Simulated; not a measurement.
**Au, simple cubic: geometry optimisation**

Method: DFT, BLYP, plane waves (420 eV) with PAW, scalar-relativistic. The PAW files were generated under PBE, with cores re-solved for the functional.

k-point mesh 12×12×12, Fermi-Dirac smearing 0.1 eV, no spin polarisation. Cell and atoms relax.

Starting structure:

```yaml
crystal:
  lattice:
    - [2.6358905191, 0.0, 0.0]
    - [0.0, 2.6358905191, 0.0]
    - [0.0, 0.0, 2.6358905191]
  atoms:
    - { symbol: Au, position: [0.0, 0.0, 0.0] }
hamiltonian:
  xc: blyp
  pseudopotentials:
    kind: paw
    paw:
      Au: "pseudopotentials/Au.paw"
basis:
  ecutwfc: 420
  fft_grid_basis: typed
kpoints:
  mp_grid: { grid: [12, 12, 12], shift: [0, 0, 0] }
magnetization:
  spin_polarized: false
scf:
  occupations: { method: fermi_dirac, width: 0.1 }
relax:
  max_steps: 60
  f_tol: 0.01
  cell: {}
output:
  write_density: true
  write_potential: true
  elf: true
  volumetric_format: npy
```

**Question.** What cell does the relaxation end in?

**Answer.** Pm-3m with a = 2.816 Å; 22.33 Å³ per atom against 18.31 at the start (21.9 %).

**Question.** How much energy does the relaxation gain?

**Answer.** 287.9 meV per atom.

Path of the relaxation (the plane waves are chosen anew near the end, which can shift the energy a little):

```json
{"step": "0", "E − E(final) (meV/atom)": "287.95", "V (Å³/atom)": "18.314", "P (GPa)": "28.54", "max force (eV/Å)": "0.000"}
{"step": "1", "E − E(final) (meV/atom)": "19.59", "V (Å³/atom)": "21.125", "P (GPa)": "5.34", "max force (eV/Å)": "0.000"}
{"step": "2", "E − E(final) (meV/atom)": "3.33", "V (Å³/atom)": "21.897", "P (GPa)": "1.64", "max force (eV/Å)": "0.000"}
{"step": "3", "E − E(final) (meV/atom)": "1.42", "V (Å³/atom)": "22.320", "P (GPa)": "-0.07", "max force (eV/Å)": "0.000"}
{"step": "4", "E − E(final) (meV/atom)": "1.41", "V (Å³/atom)": "22.303", "P (GPa)": "0.00", "max force (eV/Å)": "0.000"}
{"step": "5", "E − E(final) (meV/atom)": "0.01", "V (Å³/atom)": "22.303", "P (GPa)": "0.10", "max force (eV/Å)": "0.000"}
{"step": "6", "E − E(final) (meV/atom)": "0.01", "V (Å³/atom)": "22.328", "P (GPa)": "0.00", "max force (eV/Å)": "0.000"}
{"step": "7", "E − E(final) (meV/atom)": "0.00", "V (Å³/atom)": "22.328", "P (GPa)": "0.00", "max force (eV/Å)": "0.000"}
```

The BLYP relaxation behind this needed 5.5 s of wall time on 2 threads of Arm Neoverse V1. The host was shared, and the program was a development build.
